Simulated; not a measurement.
What does this script print? It uses the Python package of the program (0.2.0).

`scal3.py`:
```python
"""Pressure at which two phases of ScAl3 cross."""

import warnings

import dft as az
import numpy as np


def cu3au(first, second, a):
    return (
        az.Lattice.cubic(a)
        .space_group(221)
        .atom(first, (0, 0, 0))
        .atom(second, (0, 0.5, 0.5))
    )


def reo3(a_site, b_site, a):
    return (
        az.Lattice.cubic(a)
        .space_group(221)
        .atom(a_site, (0, 0, 0))
        .atom(b_site, (0.5, 0, 0))
    )


def compute(name, crystal, pressure=0.0):
    calc = (
        crystal.calculation()
        .scf(lower_state_search="light")
        .functional("revpbe")
        .basis(260)
        .kpoints(spacing=0.26)  # the mesh must be finer for metals
        .occupations("gaussian", width=0.1)  # fractional filling near the Fermi level
    )
    calc = calc.relax(force_tolerance=0.02, max_steps=40, cell=True, pressure=pressure)
    return calc.run()


def volume_per_atom(outcome):
    return abs(np.linalg.det(outcome.lattice.cell_ang)) / len(outcome.lattice.sites)

warnings.simplefilter("ignore", az.DeckWarning)

phases = {}
phases["Cu3Au"] = cu3au("Sc", "Al", 4.09)
phases["ReO3"] = reo3("Sc", "Al", 4.46)

# enthalpy per atom at each pressure
pressures = [0, 20, 40, 60]
enthalpy, volume = {name: [] for name in phases}, {name: [] for name in phases}
for p in pressures:
    for name, crystal in phases.items():
        o = compute(name, crystal, pressure=p)
        volume[name].append(volume_per_atom(o))
        enthalpy[name].append(o.report["energy_sigma0_ev"] / len(o.lattice.sites) + p * volume[name][-1] / 160.21766)
gap = np.array(enthalpy["ReO3"]) - np.array(enthalpy["Cu3Au"])
rows = [(p, va, vb, 1000 * d) for p, va, vb, d in zip(pressures, volume["Cu3Au"], volume["ReO3"], gap)]
print("   P (GPa)  V Cu3Au (A^3/atom)  V ReO3 (A^3/atom)  H(ReO3) - H(Cu3Au) (meV/atom)")
for row in rows:
    print(f"{row[0]:10d}  {row[1]:18.3f}  {row[2]:17.3f}  {row[3]:+29.1f}")
crossings = [p0 - g0 * (p1 - p0) / (g1 - g0) for p0, p1, g0, g1 in zip(pressures, pressures[1:], gap, gap[1:]) if g0 * g1 < 0]
print("crossing near", [round(float(p), 1) for p in crossings], "GPa") if crossings else print("no crossing in this range")
```

```console
$ python scal3.py
   P (GPa)  V Cu3Au (A^3/atom)  V ReO3 (A^3/atom)  H(ReO3) - H(Cu3Au) (meV/atom)
         0              17.758             42.265                        +1659.6
        20              15.025             24.787                        +3501.8
        40              13.473             19.723                        +4463.5
        60              12.374             16.914                        +5133.7
no crossing in this range
```

What to keep in mind:
- These settings explore the input space; cutoff and mesh may be short of convergence.
- The cutoff lies under the one recommended for these potentials.
- Under the recommended cutoff a pressure can be off by several GPa, even in sign.
- At a fixed pressure a relaxation lowers the enthalpy F + PV, while F alone can rise.
- Only these two structures are compared, at zero temperature and with their symmetry kept; either may be hypothetical, and another phase may be lower than both. Differences under about 40 meV an atom lie within the error of mesh and functional.
- The cells are prototypes set up for this calculation and needn't exist.
- The script silences the warnings on its input, which a real study should read.
- Wall time of the script: 61 s on 1 thread of Arm Neoverse V2, with other jobs on the host, peak memory 0.42 GiB.
